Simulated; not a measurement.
Level of theory: DFT PBE, scalar-relativistic, plane waves, PAW. All cells share a 420 eV cutoff and Γ-centred k meshes spaced about 0.3 Å⁻¹ or finer (0.25 for metals, 2π included). No spin polarisation.

Temperature and zero-point effects are left out.

Two forms of Ga4TeO were relaxed alike.

A.

```yaml
crystal:
  lattice:
    - [3.83285, -5.33397, 0.00000]
    - [3.83285, 5.33397, 0.00000]
    - [0.00000, 0.00000, 3.25142]
  atoms:
    - { symbol: Ga, position: [0.33393, 0.66607, 0.00000] }
    - { symbol: Ga, position: [0.66607, 0.33393, 0.00000] }
    - { symbol: Ga, position: [0.00000, 0.50000, 0.50000] }
    - { symbol: Ga, position: [0.50000, 0.00000, 0.50000] }
    - { symbol: Te, position: [0.00000, 0.00000, 0.50000] }
    - { symbol: O, position: [0.50000, 0.50000, 0.00000] }
```

B.

```yaml
crystal:
  lattice:
    - [5.59682, 0.00000, 0.00000]
    - [-2.79841, 4.84699, 0.00000]
    - [0.00000, 0.00000, 7.30322]
  atoms:
    - { symbol: Ga, position: [0.82421, 0.17579, 0.54277] }
    - { symbol: Ga, position: [0.82421, 0.64842, 0.54277] }
    - { symbol: Ga, position: [0.35158, 0.17579, 0.54277] }
    - { symbol: Ga, position: [0.33333, 0.66667, 0.34314] }
    - { symbol: Te, position: [0.00000, 0.00000, 0.22465] }
    - { symbol: O, position: [0.00000, 0.00000, 0.68064] }
```

Question: Which is lower in energy, and by how much?

Answer: A is lower, by 31 meV/atom. A has space group Cmmm (No. 65), 22.2 Å³/atom and no gap on its mesh; B has space group P3m1 (No. 156), 33.0 Å³/atom and a gap of 0.98 eV. Counting O or Te atoms around Ga (for each partner element, those within 1.25 times its shortest distance or 1.15 times the sum of covalent radii, where it is the nearest in units of that sum or under 1.3; the shortest distance is added where it is long for a bond; a slash parts the counts of unlike sites), A has Ga 1/2 from 3.3 Å and B has Ga 2/3 from 3.3 Å. Both come from trial cells of a structure search, whose lowest cell (P1, 23.1 Å³/atom) lies 153 meV/atom below the lower of the two.

Weakly bound directions are ill-defined at this level, which has no dispersion term (P3m1), and this can change margins and order among such cells. These runs have no spin–orbit coupling, which can matter for Te. Kohn–Sham gaps at this level usually fall short of measured ones. The missing spin–orbit coupling can work the other way here. Cells relaxed within their symmetry can be saddle points. Some structure types and database cells were kept out of the candidates from the start, so a known form may be missing.

Run times: 3 of the runs behind this (PBE cell relaxation; inputs of 6 atoms) needed 2.9 to 6.4 min of wall time each, on 1 to 4 threads of Arm Neoverse V2. Launch command of the longest: `dft run input.yaml --threads 1 --pin off --max-ram 2560MiB --backend cpu --events-out ev --progress --plain --runs-dir out`. The hosts were shared with other jobs. The program was a development build.
